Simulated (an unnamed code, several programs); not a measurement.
An ordered 4-atom cell of MgHgO2 on the zincblende lattice (R3m), relaxed with PBE in the unnamed code (plane waves, PAW): the symmetry is R3m (No. 160, trigonal); a = 3.419 Å, c = 17.678 Å in the conventional setting, 14.92 Å³ an atom. Mg has 4 O at 1.96–2.05 Å; Hg has 4 O at 2.24–2.28 Å; O has 3 Mg at 2.05 Å and 1 Hg at 2.24 Å; O has 1 Mg at 1.96 Å and 3 Hg at 2.28 Å. The cell was then scaled with its shape and fractional coordinates held, which makes it stiffer than a relaxed compression. The calculation is spin-unpolarised, and the structure need not be a phase that has been made.

```
V (Å³/atom)  E (meV/atom)
     14.022         18.48
     14.469          4.36
     14.917          0.00
     15.812         14.77
```

Q: Pass a cubic E = c₀ + c₁u + c₂u² + c₃u³, with u = V − 14.805 Å³, through these points.

A: c₀ = 0.25, c₁ = -4.638, c₂ = 21.672, c₃ = -2.7295 (meV and Å³).

Q: Where is the minimum, and what bulk modulus follows?

A: dE/du = 0 at u = +0.109, so V₀ = 14.91 Å³. B = V₀ d²E/dV² = 14.91 × (2c₂ + 6c₃u) = 14.91 × 41.554 = 620 meV/Å³, and 1 meV/Å³ is 0.16022 GPa: 99 GPa. A third-order Birch-Murnaghan fit to all five points gives 14.92 Å³ and 98 GPa.

Q: Predict the energy and the pressure at the withheld volume, 15.364 Å³.

A: With u = +0.559: E ≈ 3.95 meV and P = −dE/dV ≈ -2.73 GPa. The run gives 3.90 meV and, from its stress, -2.71 GPa.

Cost: 5 of the runs behind this (PBE single point; inputs of 4 atoms) took 3.9 to 4.5 s of wall time each (median 4.2 s), on 2 threads of Arm Neoverse V1. Launch command: `dft run input.yaml --threads 2 --pin off --max-ram 2764MiB --backend cpu --events-out ev --progress --plain --runs-dir out`. The hosts were shared, and the unnamed code was a development build.
